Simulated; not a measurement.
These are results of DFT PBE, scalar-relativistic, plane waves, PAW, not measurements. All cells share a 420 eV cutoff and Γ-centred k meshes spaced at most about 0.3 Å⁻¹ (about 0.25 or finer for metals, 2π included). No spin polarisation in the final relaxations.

Each of these unrelaxed guesses is relaxed in cell and atoms within its symmetry. A guess keeps its type if space group and coordination stay and the shape of the cell changes little (axis ratios within about 15 %, angles within 6°); the volume may change.

1. Ge4Pd

```
CELL_PARAMETERS angstrom
5.33092 0.00000 0.00000
-2.66546 4.61671 0.00000
0.00000 0.00000 4.22815
ATOMIC_POSITIONS crystal
Ge 0.50000 0.00000 0.00000
Ge 0.00000 0.50000 0.00000
Ge 0.50000 0.50000 0.00000
Ge 0.00000 0.00000 0.50000
Pd 0.00000 0.00000 0.00000
```

2. SrAl3O2

```
CELL_PARAMETERS angstrom
5.29192 0.00000 0.00000
-2.64596 4.58293 0.00000
0.00000 0.00000 4.06075
ATOMIC_POSITIONS crystal
Sr 0.00000 0.00000 0.00000
Al 0.50000 0.00000 0.50000
Al 0.50000 0.50000 0.50000
Al 0.00000 0.50000 0.50000
O 0.33333 0.66667 0.00000
O 0.66667 0.33333 0.00000
```

3. Al2MoN3 (collinear spin from parallel moments)

```
CELL_PARAMETERS angstrom
2.41433 1.39391 3.91593
-2.41433 1.39391 3.91593
0.00000 -2.78783 3.91593
ATOMIC_POSITIONS crystal
Al 0.62273 0.62273 0.62273
Al 0.37727 0.37727 0.37727
Mo 0.00000 0.00000 0.00000
N 0.00000 0.50000 0.00000
N 0.50000 0.00000 0.00000
N 0.00000 0.00000 0.50000
```

4. GeSb3O2

```
CELL_PARAMETERS angstrom
4.25863 0.00000 0.00000
0.00000 4.25863 0.00000
0.00000 0.00000 8.28172
ATOMIC_POSITIONS crystal
Ge 0.00000 0.00000 0.50000
Sb 0.50000 0.50000 0.29453
Sb 0.50000 0.50000 0.70547
Sb 0.50000 0.50000 0.00000
O 0.50000 0.50000 0.50000
O 0.00000 0.00000 0.00000
```

Task: Which guesses survive the relaxation?

Result: Guesses 1 and 2 keep their type.

```tsv
guess	kept	start group	end group	V start (Å³/atom)	V end	b/a and c/a, end over start	nearest neighbours start	nearest neighbours end
1	yes	P6/mmm	P6/mmm	20.8	25.6	1.00, 1.08	Ge 2/6, Pd 2	Ge 2/6, Pd 2
2	yes	P6/mmm	P6/mmm	16.4	15.2	1.00, 0.91	Al 8, O 6, Sr 18	Al 8, O 6, Sr 18
3	no	R-3m	R-3m	13.2	11.5	1.00, 0.56	Al 16, Mo 6, N 6	Al 3, Mo 6, N 4
4	no	P4/mmm	P4/mmm	25.0	22.9	1.00, 2.17	Ge 12, O 2/4, Sb 1/2	Ge 4, O 4, Sb 4/5
```

Neighbours count within 15 % of an atom's shortest distance; end groups are read at 0.02 Å (0.05 Å in metals).

No dispersion correction is applied, so the spacing and binding between layers, chains or molecules are poorly described (GeSb3O2 P4/mmm). Spin–orbit coupling, which can matter for Sb, is left out. In SrAl3O2 P6/mmm, GeSb3O2 P4/mmm an odd number of electrons in the primitive cell allows no gap without spin; a larger cell or a magnetic state could open one. Cells relaxed within their symmetry can be saddle points.

In counts of neighbours, a slash parts the counts of unlike sites.

Time and hardware: 4 of the runs behind this (PBE cell relaxation; inputs of 5 to 6 atoms) took 64 s to 4.3 min of wall time each, on one thread of Intel Xeon at 2.7 GHz. Launch command: `dft run input.yaml --threads 1 --pin off --max-ram 2560MiB --backend cpu --events-out ev --progress --plain --runs-dir out`. The hosts were shared, and the program was a development build.
